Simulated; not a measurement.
SnS2 at a changed volume: ¹¹⁹Sn Mössbauer parameters

Cell: a structure deposited in the COD, relaxed with PBE at fixed cell and then changed (volume scaled by 1.02, ions relaxed).

```yaml
crystal:
  lattice:
    - [3.62887, 0.00000, 0.00000]
    - [-1.81444, 3.14270, 0.00000]
    - [0.00000, 0.00000, 5.49616]
  atoms:
    - { symbol: Sn, position: [0.00000, 0.00000, 0.00000] }
    - { symbol: S, position: [0.66667, 0.33333, 0.73122] }
    - { symbol: S, position: [0.33333, 0.66667, 0.26878] }
```

Sites (sets of like atoms) are named by element and the number of their first atom in this list.

All values are calculated (DFT, PBE, plane waves and PAW, scalar-relativistic, 420 eV cutoff, Γ-centred 14×14×8 k-points, Fermi–Dirac smearing 0.02 eV), not measured.

Isomer shifts (against SnO₂) follow from the electron density at the nucleus, δ = α(ρ − ρ₀), with α = 0.099 mm s⁻¹ a₀³ and ρ₀ = 183191.44 a₀⁻³ from a line fitted to 8 measured compounds at this level of theory (rms miss 0.12 mm/s). ΔE_Q = ½eQV_zz(1 + η²/3)^½ with Q = -0.132 b for the 23.9 keV state.

Problem. Give the isomer shift and quadrupole splitting of each Sn site.

Solution. 

```json
{"site": "Sn", "atoms": "1", "first shell": "6 S at 2.56 Å", "ρ − ρ₀ (a₀⁻³)": "10.8", "δ (mm/s)": "1.07", "ΔE_Q (mm/s)": "-0.08", "η": "0.00"}
```

The shift of Sn is between ionic Sn(IV) and covalent tin.

Without spin–orbit coupling (the program notes it for Sn) the gradients can shift by some per cent, and by up to a factor of two, as the program warns. At this changed cell the PBE pressure is 6 GPa.

The relaxation (3 steps) took 14 s of wall time (14 s of CPU time) and 0.56 GiB at its peak, on 1 thread of Intel Xeon 6975P-C (Granite Rapids) (x86_64; 16 cores open to the job, memory cap 3.0 GiB, no GPU), a shared host with a load of 0.6 a core.
